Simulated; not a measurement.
This guess for GaB₅As₆ is about to be relaxed.

```yaml
crystal:
  lattice:
    - [3.61459, 0.00000, 0.00000]
    - [0.00000, 3.61459, 0.00000]
    - [0.00000, 0.00000, 15.33540]
  atoms:
    - { symbol: Ga, position: [0.00000, 0.00000, 0.00000] }
    - { symbol: B, position: [0.50000, 0.50000, 0.16667] }
    - { symbol: B, position: [0.00000, 0.00000, 0.33333] }
    - { symbol: B, position: [0.50000, 0.50000, 0.50000] }
    - { symbol: B, position: [0.00000, 0.00000, 0.66667] }
    - { symbol: B, position: [0.50000, 0.50000, 0.83333] }
    - { symbol: As, position: [0.50000, 0.00000, 0.08333] }
    - { symbol: As, position: [0.00000, 0.50000, 0.25000] }
    - { symbol: As, position: [0.50000, 0.00000, 0.41667] }
    - { symbol: As, position: [0.00000, 0.50000, 0.58333] }
    - { symbol: As, position: [0.50000, 0.00000, 0.75000] }
    - { symbol: As, position: [0.00000, 0.50000, 0.91667] }
```

Computed with an electronic-structure code, DFT PBE, scalar-relativistic, plane waves, PAW. Cutoff 420 eV, Gaussian smearing, Γ-centred meshes. Cell and atoms relax first on a coarse mesh and then on a converged one. In between, the cell is made exact in the group found at 0.06 Å. The steps can't lower the symmetry of their start. No spin polarisation.

A guess keeps its type if space group and coordination stay and the shape of the cell changes little (axis ratios within about 15 %, angles within 6°); the volume may change.

Task: Does it keep its structure type, or change into something else?

Result: It keeps its type. The symmetry stays P-4m2 (No. 115). The volume per atom shrinks by 8.4 %, from 16.7 to 15.3 Å³. The shortest distance goes from 2.21 Å (B–As and Ga–As) to 2.10 Å (B–As). The ratio c/a of the conventional cell changes by a factor of 1.02. Counting neighbours within 15 % of an atom's shortest distance, the start has As 4, B 4, Ga 4 and the end As 4, B 4, Ga 4.

The last run used a 10×10×4 mesh (in the run's order of axes) for its 12-atom cell and Gaussian smearing of 0.02 eV. A structure relaxed within its symmetry needn't be a true minimum.

Wall times with 12 atoms in the input, where recorded: PBE single point, 11 s; PBE cell relaxation (2 runs), 83 s to 5.7 min each. They ran on one thread of Arm Neoverse V2. Launch command: `dft run input.yaml --threads 1 --pin off --max-ram 2560MiB --backend cpu --events-out ev --progress --plain --runs-dir out`. The times give a sense of scale, and aren't a controlled comparison. The hosts were shared, and the program was a development build.
